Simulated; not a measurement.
Input

```yaml
crystal:
  lattice:
    - [3.7909821952, 0.0, 0.0]
    - [-1.8954910976, 3.2830868864, 0.0]
    - [0.0, 0.0, 6.2402472593]
  atoms:
    - { symbol: Yb, position: [0.3333333333, 0.6666666667, 0.25] }
    - { symbol: Yb, position: [0.6666666667, 0.3333333333, 0.75] }
hamiltonian:
  xc: rpbe
  pseudopotentials:
    kind: paw
    paw:
      Yb: "pseudopotentials/Yb.paw"
basis:
  ecutwfc: 420
  fft_grid_basis: typed
kpoints:
  mp_grid: { grid: [16, 16, 9], shift: [0, 0, 0] }
magnetization:
  spin_polarized: false
scf:
  occupations: { method: fermi_dirac, width: 0.1 }
output:
  write_density: true
  write_potential: true
  elf: true
  volumetric_format: npy
```

and its output:

```
band count auto-derived: 30 (N_el = 48.0; filled up to band 24; 29 by the electrons, moments and atoms)
Engine: dft, x86_64-unknown-linux-gnu
Pseudopotentials: kind: paw
Pseudopotential: Yb, paw, valence charge 24, recommended cutoff 420 eV (normal) 
Functional definition: RPBE
  parameter kappa = 0.804
  parameter beta = 0.06672455060314922
  exchange = rpbe_x(kappa = kappa, mu = beta*pi^2/3)
  correlation = pbe_c(beta = beta)
Crystal: 2 atoms, lattice volume = 77.667 Å³
Basis set: ecut = 420 eV, 1521 PW (Γ)
Bands: 30, of which v1, the nominal top of the filled ones, is band 24 counted from 1 (23 counted from 0)
Symmetry: 24 space group operations
Space group: P63/mmc (ITA 194), of the structure as read, at distance tolerance 4.3e-5 Å
k-points: 150 of 2304
Non-local potential: Yb, projectors of the file, l = 0: 3, l = 1: 2, l = 2: 2, l = 3: 3
PAW form: soft (Blöchl's): semilocal exchange-correlation on the pseudo side does not see the compensation charge
PAW frozen core: Yb, regenerated for the run's functional, and the local potential with it (the file was generated under x = pbe(κ = 0.804, μ = 0.2195149727645171), c = pbe(β = 0.06672455060314922))
PAW one-centre angular grid: Yb, 590 points (default); XC on 64 Gauss nodes
Initial density: superposition of atomic densities (neutral atoms: chi_scale 0, normalization atom), corrected by the library's trained network
Initial wavefunctions: pseudopotential atomic-orbital guess
Functional: x = rpbe, c = pbe(β = 0.06672455060314922)
SCF iter   1: F=—  HF=-27614.486699 eV  |F-HF|=—  |Δ(HF+E_count)|=         —  Δρ=6.37e-3  dr2=2.62e-2  ethr=1.77e-3  ⟨swp⟩=5.7  Hψ=16998  notcnv=0
SCF iter   2: F=—  HF=-27614.463365 eV  |F-HF|=—  |Δ(HF+E_count)|=   2.33e-2  Δρ=2.78e-3  dr2=5.05e-3  ethr=5.45e-5  ⟨swp⟩=2.0  Hψ=9372  notcnv=0
SCF iter   3: F=—  HF=-27614.460541 eV  |F-HF|=—  |Δ(HF+E_count)|=   2.82e-3  Δρ=1.77e-3  dr2=2.19e-3  ethr=1.05e-5  ⟨swp⟩=1.0  Hψ=4545  notcnv=0
SCF iter   4: F=—  HF=-27614.459699 eV  |F-HF|=—  |Δ(HF+E_count)|=   8.42e-4  Δρ=3.06e-4  dr2=7.73e-5  ethr=4.57e-6  ⟨swp⟩=2.2  Hψ=7603  notcnv=0
SCF iter   5: F=—  HF=-27614.459728 eV  |F-HF|=—  |Δ(HF+E_count)|=   2.87e-5  Δρ=1.34e-4  dr2=2.71e-5  ethr=1.61e-7  ⟨swp⟩=2.1  Hψ=7456  notcnv=0
SCF iter   6: F=—  HF=-27614.459726 eV  |F-HF|=—  |Δ(HF+E_count)|=   1.26e-6  Δρ=5.83e-5  dr2=3.58e-6  ethr=5.65e-8  ⟨swp⟩=2.0  Hψ=6998  notcnv=0
SCF iter   7: F=—  HF=-27614.459725 eV  |F-HF|=—  |Δ(HF+E_count)|=   1.01e-6  Δρ=1.48e-5  dr2=9.11e-8  ethr=2.08e-10  ⟨swp⟩=4.0  Hψ=21344  notcnv=0
SCF iter   8: F=—  HF=-27614.459725 eV  |F-HF|=—  |Δ(HF+E_count)|=   5.89e-7  Δρ=8.69e-6  dr2=4.92e-8  ethr=1.90e-10  ⟨swp⟩=5.5  Hψ=18215  notcnv=0
SCF iter   9: F=—  HF=-27614.459725 eV  |F-HF|=—  |Δ(HF+E_count)|=   6.06e-8  Δρ=2.52e-6  dr2=3.47e-9  ethr=1.02e-10  ⟨swp⟩=4.6  Hψ=16030  notcnv=0
SCF iter  10: F=-27614.459725 eV  HF=-27614.459725 eV  |F-HF|=4.65e-9  |Δ(HF+E_count)|=   1.36e-8  Δρ=5.46e-7  dr2=3.03e-10  ethr=7.23e-12  ⟨swp⟩=4.0  Hψ=14544  notcnv=0
SCF 1 converged in 10 iterations: F = -27614.459725 eV  dr2 = 3.03e-10
SCF converged after 10 iterations
Free energy (F): -27614.459725 eV
Harris-Foulkes:  -27614.459725 eV  (|F-HF|=4.65e-9)
Internal energy: -27614.271905 eV  (E = F + TS)
E sigma→0 (E₀):  -27614.365815 eV
Entropy (-TS):   -0.187820 eV (-93.910 meV/atom)
Fermi energy:    9.859367 eV
--- Per-component energies (eV) ---
  E_band       = -45.434807
  E_kinetic    = 704.774820
  E_local      = -12894.306714  (includes V_loc(G=0)·N_el)
  E_nonlocal   = 1101.301580
  E_hartree    = 5607.243343
  E_xc         = -325.519157
  E_vxc        = -403.978979  (∫ρ·V_xc dr)
  E_paw        = -14733.571652  (= ΣΔE_a)
  E_vpaw       = 232.288535  (= ΣTr[D̂ρ^β])
  E_aug_tail   = 0.000006  (compensation charges beyond the density's cutoff)
  E_ewald      = -7073.902051
  E_core_change = -0.292079  (= ΣΔE_core)
  E_smearing   = -0.187820  (= −TS)
  E_closure    = 0.000000  (closes the sum)
  Σ components = -27614.459725   (vs F -27614.459725, Δ=0.00e0)
--- Band table (eV; the first three rows and the last of 150) ---
  k-point 0: bands = ["-41.9473", "-41.9365", "-14.4365", "-14.2230", "-14.2230", "-14.1889", "-14.1889", "-14.1848", "4.8650", "8.0625", "9.2726", "9.2858", "9.2929", "9.2937", "9.3376", "9.3376", "9.3471", "9.3471", "9.3570", "9.3570", "9.3895", "9.3895", "9.4045", "9.4073", "9.9849", "12.6086", "12.6608", "12.6608", "13.1955", "13.1955"]
  k-point 1: bands = ["-41.9469", "-41.9368", "-14.4292", "-14.2219", "-14.2219", "-14.1926", "-14.1899", "-14.1899", "4.9306", "7.8776", "9.2697", "9.2748", "9.2900", "9.3150", "9.3322", "9.3322", "9.3525", "9.3525", "9.3548", "9.3548", "9.3928", "9.3928", "9.4046", "9.4072", "10.1087", "12.5252", "12.6351", "12.6351", "13.1425", "13.1425"]
  k-point 2: bands = ["-41.9460", "-41.9377", "-14.4079", "-14.2190", "-14.2190", "-14.2151", "-14.1929", "-14.1929", "5.1243", "7.4372", "9.2652", "9.2660", "9.2983", "9.3255", "9.3265", "9.3265", "9.3435", "9.3435", "9.3670", "9.3670", "9.3981", "9.3981", "9.4049", "9.4070", "10.3991", "12.2921", "12.5899", "12.5899", "13.0099", "13.0099"]
  k-point 149: bands = ["-41.9333", "-41.9331", "-14.3941", "-14.3934", "-14.3471", "-14.3354", "-14.2375", "-14.2348", "9.1961", "9.2225", "9.2905", "9.2969", "9.3200", "9.3212", "9.3241", "9.3260", "9.3380", "9.3385", "9.3504", "9.3505", "9.3842", "9.3842", "9.7022", "9.8273", "10.1115", "10.2917", "10.4054", "10.5964", "13.1685", "13.5998"]
```

Cost: the run behind this (2 atoms in its input) took 9.1 s on 2 threads of Intel Xeon Platinum 8488C (Sapphire Rapids). The host was shared, so the time is rough. The program was a development build.
